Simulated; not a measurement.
The calculation used DFT PBE, scalar-relativistic, plane waves, PAW. All cells share a 420 eV cutoff and Γ-centred k meshes spaced about 0.3 Å⁻¹ or finer (0.25 for metals, 2π included). No spin polarisation.

All energies are static (0 K, no zero-point motion).

Compare these two cells of GaS₅, each relaxed at this level.

A.

```cif
data_structure
_symmetry_space_group_name_H-M 'I4/mmm'
_symmetry_Int_Tables_number 139
_cell_length_a 7.1612
_cell_length_b 7.1612
_cell_length_c 4.7769
_cell_angle_alpha 90.000
_cell_angle_beta 90.000
_cell_angle_gamma 90.000
_cell_volume 244.97
loop_
_atom_site_label
_atom_site_type_symbol
_atom_site_symmetry_multiplicity
_atom_site_Wyckoff_symbol
_atom_site_fract_x
_atom_site_fract_y
_atom_site_fract_z
_atom_site_occupancy
Ga1 Ga 2 a 0.00000 0.00000 0.00000 1
S1 S 8 h 0.75532 0.75532 0.00000 1
S2 S 2 b 0.00000 0.00000 0.50000 1
```

B.

```cif
data_structure
_symmetry_space_group_name_H-M 'I4/m'
_symmetry_Int_Tables_number 87
_cell_length_a 6.2757
_cell_length_b 6.2757
_cell_length_c 6.7654
_cell_angle_alpha 90.000
_cell_angle_beta 90.000
_cell_angle_gamma 90.000
_cell_volume 266.45
loop_
_atom_site_label
_atom_site_type_symbol
_atom_site_symmetry_multiplicity
_atom_site_Wyckoff_symbol
_atom_site_fract_x
_atom_site_fract_y
_atom_site_fract_z
_atom_site_occupancy
Ga1 Ga 2 a 0.00000 0.00000 0.00000 1
S1 S 8 h 0.37771 0.11066 0.50000 1
S2 S 2 b 0.00000 0.00000 0.50000 1
```

Question: Which is lower in energy, and by how much?

Answer: They are level within the accuracy (5 meV/atom apart, with A the lower in these runs). A has space group I4/mmm (No. 139), 20.4 Å³/atom and no gap on its mesh; B has space group I4/m (No. 87), 22.2 Å³/atom and no gap. Counting S atoms around Ga (those within 1.25 times the shortest such distance or 1.15 times the sum of covalent radii), A has Ga 6 and B has Ga 4. A holds S–S chains (shortest 2.39 Å); B holds S–S pairs (shortest 2.07 Å). Even the lower one lies +0.28 eV/atom against the reference forms of the elements (uncorrected), so neither is stable at this level. Both come from trial cells of a structure search, whose lowest cell (I-4, 19.9 Å³/atom) lies 70 meV/atom below the lower of the two.

For metals, differences of a few meV/atom aren't resolved. No dispersion correction is applied, so the spacing and binding between layers, chains or molecules are poorly described (I4/m), and this can change margins and order among such cells. In I4/mmm, I4/m an odd number of electrons in the primitive cell allows no gap without spin; a larger cell or a magnetic state could open one. Cells relaxed within their symmetry can be saddle points. Some structure types and database cells were kept out of the candidates from the start, so a known form may be missing.

The near-tie looks like a balance between two poor bonding compromises. In A, gallium has six sulfur neighbours, but the sulfur chains are almost straight and evenly spaced, with links of 2.39 Å, well beyond a normal S–S single bond. Such chains have partly filled, antibonding p states and tend to distort into shorter and longer contacts. B does contain a true disulfide bond, at 2.07 Å, but its atoms lie in flat sheets. This forces gallium into a square-planar setting instead of the tetrahedral one usual for Ga(III), and leaves the remaining sulfur with four stretched S–S contacts. The high symmetry thus probably accounts for much of the energy cost in both cells, in keeping with the lower energy of the I-4 cell, whose symmetry permits tetrahedral gallium.

The positive energy against the elements also understates the instability: Ga₂S₃ is a well-known, strongly bound compound, so decomposition into it and sulfur should be more favourable still. The result therefore supports neither cell as a plausible ground state of GaS₅.

Run times: 3 of the runs behind this (PBE cell relaxation; inputs of 6 atoms) took 68 to 94 s of wall time each, on one thread of Intel Xeon Platinum 8488C (Sapphire Rapids). Launch command: `dft run input.yaml --threads 1 --pin off --max-ram 2560MiB --backend cpu --events-out ev --progress --plain --runs-dir out`. The hosts were shared with other jobs. The program was a development build.
